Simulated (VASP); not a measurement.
From an unnamed-code input to VASP: ZrS$_{2}$ (fluorite)

Unnamed-code input

```yaml
crystal:
  lattice:
    - [0.0, 3.1308132205, 3.1308132205]
    - [3.1308132205, 0.0, 3.1308132205]
    - [3.1308132205, 3.1308132205, 0.0]
  atoms:
    - { symbol: Zr, position: [0.0, 0.0, 0.0] }
    - { symbol: S, position: [0.25, 0.25, 0.25] }
    - { symbol: S, position: [0.75, 0.75, 0.75] }
kpoints:
  mp_grid: { grid: [6, 6, 6] }
hamiltonian:
  xc: pbesol
scf:
  occupations: { method: fermi_dirac, width: 0.02 }
relax:
  f_tol: 0.005
  cell: {}
```

Q: Translate this input to VASP.

A: 

INCAR

```
ISIF = 3
LASPH = .TRUE.
PREC = Accurate
SIGMA = 0.02
GGA = PS
ISMEAR = -1
LREAL = .FALSE.
ENCUT = 600
LCHARG = .FALSE.
EDIFF = 1E-7
NBANDS = 19
EDIFFG = -5E-3
NELM = 120
IBRION = 2
LWAVE = .FALSE.
NSW = 40
```

KPOINTS

```
KPOINTS created by Atomic Simulation Environment
0
Gamma
6 6 6
0 0 0
```

POSCAR

```
Zr S
 1.0000000000000000
    -0.0000000000000000    3.1308132204676240    3.1308132204676240
     3.1308132204676240    0.0000000000000000    3.1308132204676240
     3.1308132204676240    3.1308132204676240    0.0000000000000000
 Zr  S
   1   2
Cartesian
  0.0000000000000000 -0.0000000000000000  0.0000000000000000
  1.5654066102338120  1.5654066102338120  1.5654066102338120
  4.6962198307014358  4.6962198307014358  4.6962198307014358
```

VASP ran with the recommended PBE PAW datasets (24 valence electrons in the cell). Other inputs would serve too.

```tsv
	unnamed code	VASP
relaxed cell vector lengths	4.375, 4.375, 4.375 Å	4.376, 4.376, 4.376 Å
relaxed cell volume	59.20 Å³	59.27 Å³
```

Datasets and cutoffs are each program's own. VASP's cell holds 24 valence electrons and the unnamed code's 24.

Run time: the PBEsol relaxation behind this (3 atoms in its input) needed 11 s of wall time on one MPI rank of Intel Xeon 6975P-C. The command was `mpirun -np 1 vasp_std`. The host was shared, so the time is rough.
